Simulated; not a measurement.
# LaMg2: relaxing cell and atoms

Aim: in LaMg2, a structure type of another compound, with these elements put in, relax cell and atoms, then read levels, charges and fields where it ends.

Computed, not measured: unnamed code, DFT, PBE, no spin polarisation, plane waves, PAW.

### 1 The cell

Symmetry: Fd-3m, No. 227, cubic system. The conventional cell has a = 8.809 Å, b = 8.809 Å, c = 8.809 Å, α = 90.00°, β = 90.00°, γ = 90.00°. La (site symmetry -43m) is surrounded by 12 Mg at 3.65 Å and 4 La at 3.81 Å. Mg (site symmetry -3m) has 6 Mg at 3.11 Å as nearest neighbours.

The coordinates stand in the input below.

It starts from an earlier solution of the starting cell (checkpoint.read).

### 2 The relaxation

input.yaml reads:

```yaml
crystal:
  lattice:
    - [0.0, 4.404293, 4.404293]
    - [4.404293, 0.0, 4.404293]
    - [4.404293, 4.404293, 0.0]
  atoms:
    - { symbol: La, position: [0.0, 0.0, 0.0] }
    - { symbol: La, position: [0.25, 0.25, 0.25] }
    - { symbol: Mg, position: [0.625, 0.625, 0.625] }
    - { symbol: Mg, position: [0.125, 0.625, 0.625] }
    - { symbol: Mg, position: [0.625, 0.625, 0.125] }
    - { symbol: Mg, position: [0.625, 0.125, 0.625] }
  symmetry: { tolerance: 0.0003 }
kpoints:
  mp_grid: { grid: [6, 6, 6], shift: [0, 0, 0] }
magnetization:
  spin_polarized: false
scf:
  occupations: { method: gaussian, width: 0.0211 }
  lower_state_search: "off"
hamiltonian:
  pseudopotentials: { kind: paw }
  xc: pbe
basis:
  ecutwfc: 420
  fft_grid_basis: typed
relax:
  max_steps: 80
  cell: { p_target: 0.0 }
  f_tol: 0.03
output:
  forces: true
  stress: true
  eigenvalues: true
  bader: true
  populations: true
  elf: true
  write_potential: true
  volumetric_format: npy
  dos:
    e_range: [-12, 8]
    de: 0.05
    projected: { site_lists: { La: [La], Mg: [Mg] } }
  write_density: true
checkpoint:
  read: saved_state
```

Command:

```console
$ dft run input.yaml --threads 2 --pin off --max-ram 2560MiB --backend cpu --events-out ev --progress --plain --runs-dir out
```

What it wrote, shortened:

```text
Warning: checkpoint.read: basis.xc_grid differs: saved 1, current 2 (points along each axis for each point of the dense box; where the key is left out runs that use forces, runs that use the stress, dielectric runs by a finite field, finite-displacement phonons, runs of [...]
Warning: RAYON_NUM_THREADS=2 ignored (pool sized by the plan → 2); use --threads N
La: projections on atomic orbitals take those of the free atom [Kr 4d10] 4f0 5s2 5p6 5d1 6s2, of charge +0.00 (hamiltonian.pseudopotentials.projection_atoms); the dataset's partial waves leave at most 1.9e-5 of an orbital's norm unspanned inside its sphere
[...]
Pseudopotentials: kind: paw
Pseudopotential: La, paw, valence charge 11, recommended cutoff 420 eV (normal), La.paw
Pseudopotential: Mg, paw, valence charge 10, recommended cutoff 420 eV (normal), Mg.paw
Functional definition: PBE
[...]
Crystal: 6 atoms, lattice volume = 170.867 Å³
Basis set: ecut = 420 eV, 3383 PW (Γ), exchange–correlation on 90×90×90 points (8 copies of the dense FFT grid, shifted against one another)
Bands: 38, of which v1, the nominal top of the filled ones, is band 31 counted from 1 (30 counted from 0)
Symmetry: 48 space group operations
Space group: Fd-3m (ITA 227), of the structure as read, at distance tolerance 1.7e-3 Å
k-points: 16 of 216
[...]
SCF iter   1: F=—  HF=-20196.167983 eV  |F-HF|=—  |Δ(HF+E_count)|=         —  Δρ=8.96e-4  dr2=3.47e-3  ethr=3.65e-6  ⟨swp⟩=3.6  Hψ=4290  notcnv=0
[...]
  atom   6  Mg    -0.00000000     0.00000000     0.00000000
[...]
--- Stress (GPa, compression-positive) ---
       -0.024556      -0.000000       0.000000
       -0.000000      -0.024556      -0.000000
       -0.000000      -0.000000      -0.024556
  P = ⅓ Tr σ = -0.0246 GPa (-0.246 kbar)
--- Band table (eV; the first three rows and the last of 16) ---
[...]
--- Relaxed structure (2 steps of the walk, 2 accepted, 1 SCFs on fresh bases) ---
  F+E_penalty+E_count = -20196.16860925 eV   max|allowed force component| = 3.855e-17 eV/Å   (the final SCF, on the basis selected at the relaxed cell)
  cell:  # Å, volume = 169.7399 Å³
    - [-3.8215290246716924e-35, 4.394586423998004, 4.394586423998004]
    - [4.394586423998004, -1.5923037602798717e-36, 4.394586423998004]
    - [4.394586423998004, 4.394586423998004, 1.1146126321959102e-35]
  atoms:
    - { symbol: La, position: [-3.08604567114582e-35, 2.814640670546895e-35, 2.3173811589600532e-35] }
    - { symbol: La, position: [0.25, 0.25, 0.25] }
    - { symbol: Mg, position: [0.6249999999999999, 0.6249999999999999, 0.6249999999999999] }
    - { symbol: Mg, position: [0.125, 0.6249999999999999, 0.6249999999999998] }
    - { symbol: Mg, position: [0.6249999999999999, 0.6249999999999999, 0.125] }
    - { symbol: Mg, position: [0.6249999999999999, 0.125, 0.6249999999999998] }
--- Löwdin populations: 6 sites ---
  site symbol       q [e]
     0     La     11.9799
     1     La     11.9799
     2     Mg      9.1432
     3     Mg      9.1432
     4     Mg      9.1432
     5     Mg      9.1432
  spilling = 0.023671 (of n_electrons = 62.000000)
--- Bader charges: 6 sites ---
  site symbol  charge [e]  shift [e]
     0     La      0.6257     0.0000
     1     La      0.6257     0.0000
     2     Mg     -0.3128     0.0000
     3     Mg     -0.3128     0.0000
     4     Mg     -0.3128     0.0000
     5     Mg     -0.3128     0.0000
  estimated error of the sums over rays = 3.2e-4 e
```

It took 36 s on 2 threads of Arm Neoverse N1, shared host; peak memory 0.55 GiB.

The steps of the relaxation:

```csv
step,energy from step 1 (eV/cell),largest force component (eV/Å),pressure (GPa),volume (Å³)
1,0.0000,0.0000,-0.26,170.87
2,-0.0010,0.0000,-0.02,169.74
3,-0.0010,0.0000,-0.02,169.74
```

Step 1 is the start. Step 3 repeats the geometry before on a plane-wave basis chosen anew for that cell, so the energy can jump there without any move; the table keeps such jumps.

| input's cell | before | after | change |
| --- | --- | --- | --- |
| a (Å) | 6.229 | 6.215 | -0.2 % |
| b (Å) | 6.229 | 6.215 | -0.2 % |
| c (Å) | 6.229 | 6.215 | -0.2 % |
| volume (Å³/atom) | 28.48 | 28.29 | -0.7 % |

### 3 Total and projected density of states

States per cell by energy window, from dos.tsv and pdos.tsv (tetrahedra; eV from the Fermi level):

```csv
from,to,total,La s,La d,Mg s
-6.0,-5.0,0.25,0.08,0.00,0.15
-5.0,-4.0,1.65,0.22,0.15,1.22
-4.0,-3.0,1.62,0.13,0.38,1.03
-3.0,-2.0,1.76,0.54,0.45,0.65
-2.0,-1.0,3.00,0.37,1.32,1.05
-1.0,0.0,5.48,0.62,3.17,0.36
0.0,1.0,6.96,0.18,4.30,0.36
```

The bands computed are complete only to about 1.2 eV above the Fermi level.

### 4 Atomic charges

Gathered by element (positive charge: electrons given up): Löwdin charges also hold the electrons that the projection spills.

```csv
element,atoms,Bader charge (e),Bader volume (Å³),Löwdin charge (e)
La,2,+0.63,33.3,-0.98
Mg,4,-0.31,25.8,+0.86
```

Löwdin charges rest on a small set of atomic orbitals that misses 2.4 % of the electrons, so they need not add up to the cell's charge and can differ from Bader's even in sign.

### 5 Real-space fields

Maps in the plane spanned by a and c at height 0.625 along b (axes of the input's cell), one cell: a runs left to right (19 points from zero), c bottom to top (19 points), 60° apart. Inside the augmentation spheres the fields are the smooth ones.

Valence density. Ten steps from '0' (0.07 e/Å³) to '9' (30.30 e/Å³), finer at the low end (step k begins (100^(k/10) - 1)/99 of the way up):
```
0000000000000000000
0000000000000000000
0000000000000000000
0000000000000000000
1330000000231000000
2785100000587300000
1799400000489710000
0379610000158830000
0025410000014520000
0000000000000000000
0000000000000000000
0000000000000000000
0000000000000000000
0000000000110000000
0000000000464100000
0000000000599500000
0000000000279830000
0000000000037730000
0000000000001210000
```

ELF. Ten even steps from '0' (0.05) to '9' (0.67):
```
9754335789961000599
9887667789997545799
3368888863357777775
0002799820000477750
1540079810352037740
3656118820655404750
1623503850542520771
0454610771064550596
4036510576005630399
9400000577610000399
8863114777775212688
6778888875578888877
4456899840003899875
2123689810110179863
1001368810565107863
1000136830643602874
2000025760352540685
4100014784046650387
7421124689401310399
```

Atoms within 0.2 Å of the plane, in fractions of a and c: Mg at (0.62, 0.62), Mg at (0.12, 0.62), Mg at (0.62, 0.12).

Along short contacts, where the density is least:

```csv
contact,length (Å),minimum at (fraction),density (e/Å³),ELF
Mg3–Mg4,3.107,0.50,0.105,0.57
```

```
fraction  Mg3–Mg4
     0.2     1.36
     0.3    0.146
     0.4    0.107
     0.5    0.105
     0.6    0.107
     0.7    0.147
     0.8     1.36
```

(Smooth valence density in e/Å³ at fractions of each contact.)

### 6 Results

| quantity | value |
| --- | --- |
| moves | 1 |
| energy gained | 0.2 meV/atom |
| largest move | 0.00 Å |
| space group (0.01 Å), before / after | Fd-3m / Fd-3m |
| cell | a = 6.215 Å, b = 6.215 Å, c = 6.215 Å, α = 60.00°, β = 60.00°, γ = 60.00° |
| volume | 28.29 Å³/atom (-0.7 %) |
| pressure at the end | -0.02 GPa |
| formation energy (elements from separate runs) | -0.13 eV/atom |
| character | metal |
| density of states, mean within 0.25 eV of the Fermi level | 6.1 per eV per cell |
| Bader charges | La +0.63, Mg -0.31 e |

In words: The volume shrank by 0.7 %, and the atoms end where they began within the cell. The run held to 48 symmetry operations, so a lower structure without them is not ruled out. The cell is metallic; within 0.25 eV of the Fermi level the density of states averages 6.1 per eV per cell. Against the elements' reference phases (La dhcp, Mg hcp; separate runs with the same functional) the formation energy is -0.13 eV per atom, which says nothing yet of rival compounds. La loses most charge (+0.63 e on average) and Mg gains most (-0.31 e).
